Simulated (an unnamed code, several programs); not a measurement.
An ordered 8-atom cell of Be4Te3Se on the zincblende lattice (I-42m), relaxed with r2SCAN in the unnamed code (plane waves, PAW): space group I-42m (No. 121), tetragonal; a = 5.537 Å, c = 11.059 Å in the conventional setting, 21.19 Å³ an atom. Se is surrounded by 4 Be at 2.27 Å; Be is surrounded by 1 Se at 2.27 Å and 3 Te at 2.43–2.46 Å; Te is surrounded by 4 Be at 2.43 Å; Te is surrounded by 4 Be at 2.46 Å. The cell was then scaled with its shape and fractional coordinates held, which makes it stiffer than a relaxed compression. No spin polarisation. The prototype was imposed, so other structures may be more stable.

```csv
V (Å³/atom),E (meV/atom)
19.923,16.76
21.194,0.00
21.830,3.61
22.466,13.77
```

**Question.** Pass a cubic E = c₀ + c₁u + c₂u² + c₃u³, with u = V − 21.353 Å³, through these points.

**Answer.** c₀ = 0.23, c₁ = +2.905, c₂ = 9.106, c₃ = -0.7058 (meV and Å³).

**Question.** Where is the minimum, and what bulk modulus follows?

**Answer.** dE/du = 0 at u = -0.157, so V₀ = 21.20 Å³. B = V₀ d²E/dV² = 21.20 × (2c₂ + 6c₃u) = 21.20 × 18.876 = 400 meV/Å³, and 1 meV/Å³ is 0.16022 GPa: 64 GPa. A third-order Birch-Murnaghan fit to all five points gives 21.19 Å³ and 64 GPa.

**Question.** Predict the energy and the pressure at the withheld volume, 20.559 Å³.

**Answer.** With u = -0.794: E ≈ 4.02 meV and P = −dE/dV ≈ +2.07 GPa. The run gives 3.98 meV and, from its stress, +2.06 GPa.

Cost: 5 of the runs behind this (r2SCAN single point; inputs of 8 atoms) needed 28 to 32 s of wall time each (median 29 s), on 2 threads of Arm Neoverse V1. Launch command: `dft run input.yaml --threads 2 --pin off --max-ram 3686MiB --backend cpu --events-out ev --progress --plain --runs-dir out`. The hosts were shared with other jobs. The unnamed code was a development build.
